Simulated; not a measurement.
The elements of this relaxed trial crystal are hidden behind letters.

```
lattice vectors (Å)
   4.4703    0.0000    0.0000
   0.0000    4.4703    0.0000
   0.0000    0.0000    9.0559
fractional positions
X 0.5000 0.0000 0.2631
X 0.0000 0.5000 0.7369
Z 0.0000 0.5000 0.3652
Z 0.5000 0.0000 0.6348
Z 0.5000 0.5000 0.0000
```

The calculation used an electronic-structure code, DFT PBE, scalar-relativistic, plane waves, PAW. Plane waves to 420 eV, an 8×8×4 mesh through Γ for the 5-atom cell and 0.01 eV Gaussian smearing; no spin polarisation.

| Property | Result |
| --- | --- |
| Space group | P-4m2 (No. 115) |
| Conventional cell | a = 4.470 Å, c = 9.056 Å |
| Volume per atom | 36.19 Å³ |
| Density | 6.06 g/cm³ |
| Formation energy | −1.573 eV/atom |
| Gap on the 8×8×4 mesh of the 5-atom cell | 0.17 eV |

Energies are uncorrected and count from the elements' standard states at the same level.

Task: X is a lanthanide and Z is a p-block element of period 5. Which elements are they?

Result: X = La, Z = Te, so the formula is La2Te3. Density times volume gives a mean mass of 6.06 × 36.19/1.6605 = 132.1 u per atom, and this set has 132.1 u. La has 7 Te at 3.27–3.37 Å; Te on a site of symmetry 2mm has 5 La at 3.29–3.37 Å; around Te on a site of symmetry -4m2 lie 4 La at 3.27 Å. Other sets within the hints have nearly the same mass, so mass alone doesn't settle it; this one was computed.

Spin–orbit coupling, which can matter for Te, is left out. Kohn–Sham gaps at this level usually fall short of measured ones. The missing spin–orbit coupling can work the other way here. A later test with randomly moved atoms came back to the same energy, though modes that don't fit the test's cell weren't probed. Small gaps are read on the mesh alone, and bands can cross between its points.

Timing: of two of the runs behind this (PBE cell relaxation; inputs of 5 atoms), the shorter needed 16 s of wall time and the longer 79 s, on one thread of Intel Xeon 6975P-C (Granite Rapids). Launch command: `dft run input.yaml --threads 1 --pin off --max-ram 2560MiB --backend cpu --events-out ev --progress --plain --runs-dir out`. The hosts were shared, so the times are rough. The program was a development build.
